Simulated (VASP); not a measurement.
A run of VASP 6.6.1:

Contents of INCAR:

```
SYSTEM = TaC
PREC     = Accurate       ! precision mode
ENCUT    = 520            ! plane-wave cutoff, eV
EDIFF    = 1E-6           ! SCF threshold, eV
ISMEAR   = 1              ! smearing method
SIGMA    = 0.1            ! smearing width, eV
LREAL    = .False.        ! projectors in reciprocal space
LASPH    = .True.         ! aspherical terms in the spheres
NELM     = 100            ! most SCF steps
ALGO     = Fast           ! electronic algorithm
ISIF     = 2              ! what is computed and relaxed
LWAVE    = .False.        ! write WAVECAR
LCHARG   = .False.        ! write CHGCAR
LDIPOL   = .True.       
IDIPOL   = 3            
DIPOL    = 0.5 0.5 0.363
GGA      = PE             ! functional
IVDW     = 12             ! dispersion correction
NBANDS   = 40             ! bands
```

Contents of KPOINTS:

```
Automatic mesh
0
Gamma
  10 10 1
  0 0 0
```

POSCAR

```
TaC
1.0
    3.1426988119      0.0000000000      0.0000000000
    0.0000000000      3.1426988119      0.0000000000
    0.0000000000      0.0000000000     25.5949642280
Ta C
4 4
Direct
    0.0000000000      0.0000000000      0.2344211129
    0.5000000000      0.5000000000      0.3196303917
    0.0000000000      0.0000000000      0.4061109897
    0.5000000000      0.5000000000      0.4942578261
    0.5000000000      0.5000000000      0.2344211129
    0.0000000000      0.0000000000      0.3175615886
    0.5000000000      0.5000000000      0.4069314511
    0.0000000000      0.0000000000      0.4900093435
```

Potentials or basis: VASP PAW PBE potentials, release 64 (Ta_pv, C).

Command:

```sh
$ cat potpaw_PBE.64/Ta_pv/POTCAR potpaw_PBE.64/C/POTCAR > POTCAR
$ mpirun -np 1 vasp_std > vasp.out
```

Hardware: 1 thread of AMD EPYC 7R43 64-Core Processor (Zen 3) (shared host).

Estimate the wall time of this run.

Wall time 19 min on 1 thread of AMD EPYC 7R43 64-Core Processor (Zen 3), on a shared host, peak memory 0.39 GiB. Counts: scf iterations 28, k points 21.
